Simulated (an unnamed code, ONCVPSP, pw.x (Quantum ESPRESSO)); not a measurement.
# From atom to crystal: ONCV potential for Al

```json
{
 "Element": "Al",
 "Generator": "ONCVPSP 4.0.1.1 (patched build)",
 "Type": "optimised norm-conserving Vanderbilt (ONCV)",
 "Functional": "LDA (Perdew-Wang 92)",
 "Relativity": "scalar-relativistic",
 "Frozen core": "[Ne]",
 "Valence charge": "3",
 "Reference configuration": "3s2 3p1",
 "Partial waves": "3s: rc 2.10 bohr, ncon 4, nbas 9, qcut 2.5 1/bohr, local; 3p: rc 2.20 bohr, ncon 5, nbas 10, qcut 4 1/bohr, 2 projectors, debl 2.5 Ha; d scattering state at 0.43 Ha: rc 2.10 bohr, ncon 4, nbas 8, qcut 4.5 1/bohr, 1 projector",
 "Local potential": "the s channel",
 "Core correction": "Teter function, fcfact 3.25, rcfact 1.7"
}
```

Atomic tests: cutoffs needed: 16 Ha and 50 Ha (the cutoffs (Ha) at which the residual kinetic energy of the hardest occupied pseudo-wave falls to 1 and 0.1 mHa per electron); ghost test: no bound ghost flagged; no localised positive-energy state flagged; largest excitation error: -70 meV (all-electron minus pseudo) for 3s1 3p0, out of 4 test configurations.

Crystal test: fcc Al in pw.x 7.5, no spin, 14³ k-points, Fermi–Dirac smearing 0.01 Ry, cutoffs 120/480 Ry. The reference is all-electron LAPW (unnamed code) with the same functional, mesh and smearing; V0 and B0 come from Birch–Murnaghan fits to the pressures at five volumes. Errors are pseudo minus all-electron; Δ is the rms difference of the E(V) curves that follow from these fits, minima aligned, over ±6 % about the mean V0. Mesh and smearing are coarse, so the numbers serve the comparison and aren't converged zero-temperature values; the lattice is a test structure that the element need not adopt.

```
V (Å³/atom)  P all-electron (GPa)  P pseudo (GPa)
     15.050                  4.50            6.28
     15.446                  1.97            3.57
     15.842                 -0.23            1.22
     16.238                 -2.14           -0.83
     16.634                 -3.79           -2.61
```

All-electron: a0 = 3.983 Å (V0 = 15.80 Å³/atom), B0 = 82.8 GPa.

Pseudopotential: mean pressure error (GPa): +1.46; a0 (Å): 4.006; a0 error (%): +0.57; B0 error (%): -1.0; Δ (meV/atom): 4.9. This is a poor potential for the solid.

Problem. At the middle volume, how do free energy and pressure move when the wave cutoff is lowered (ecutrho kept at four times it)?

Solution.

```csv
cutoff (Ry),shift of F (meV/atom),shift of P (GPa)
54,+22.9,-0.28
72,+14.0,-0.03
96,+5.6,-0.37
```

The run at the middle volume (104 k-points, 6 iterations) took about 40 s on one core of a shared host (Neoverse-N1, 64 threads, 124 GiB, load 62).
